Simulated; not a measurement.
Method: DFT PBE, scalar-relativistic, plane waves, PAW. Settings of the last relaxation (6-atom cell): 420 eV, 12×12×12 k points, Gaussian smearing of 0.10 eV, no spin polarisation.

The zero of energy is the elements' standard structures at the same level (Cl₂ as a molecule); no fitted shifts are applied.

Problem. Find a candidate trigonal metal made of Cl and Zr, with a formation energy near −0.83 eV/atom and about 24 Å³ per atom, in a cell of 6 atoms.

Solution. Zr2Cl, space group R-3m (No. 166). Zr on its first site has 3 Cl at 2.62 Å, 3 Zr at 3.15 Å and 6 Zr at 3.34 Å; Zr on its second site has 12 Zr at 3.15–3.34 Å; around Cl lie 3 Zr at 2.62 Å.

```yaml
crystal:
  lattice:
    - [1.67027, 0.96433, 15.18789]
    - [-1.67027, 0.96433, 15.18789]
    - [0.00000, -1.92866, 15.18789]
  atoms:
    - { symbol: Zr, position: [0.08268, 0.08268, 0.08268] }
    - { symbol: Zr, position: [0.36148, 0.36148, 0.36148] }
    - { symbol: Zr, position: [0.91732, 0.91732, 0.91732] }
    - { symbol: Zr, position: [0.63852, 0.63852, 0.63852] }
    - { symbol: Cl, position: [0.78839, 0.78839, 0.78839] }
    - { symbol: Cl, position: [0.21161, 0.21161, 0.21161] }
```

The volume per atom is 24.5 Å³ and the density is 4.9 g/cm³. The formation energy is −0.83 eV/atom and the gap on the 12×12×12 mesh of the 6-atom cell is 0 eV (a metal).

The structure comes from a proposed guess, relaxed at this level; another structure or a mixture of phases may lie lower. The answer needn't be unique; the calculation gave this one.

Weakly bound directions are ill-defined at this level, which has no dispersion term. Symmetry constrained the relaxation, so the result can be a saddle point.

Wall time of the runs with 6 atoms in the input, where recorded: PBE single point, 2.2 min; PBE cell relaxation (2 runs), 2.1 to 16 min each. They ran on one thread of Intel Xeon at 2.5 GHz (Skylake/Cascade Lake). Launch command: `dft run input.yaml --threads 1 --pin off --max-ram 2560MiB --backend cpu --events-out ev --progress --plain --runs-dir out`. The times give a sense of scale, and aren't a controlled comparison. The hosts were shared, so the times are rough. The program was a development build.
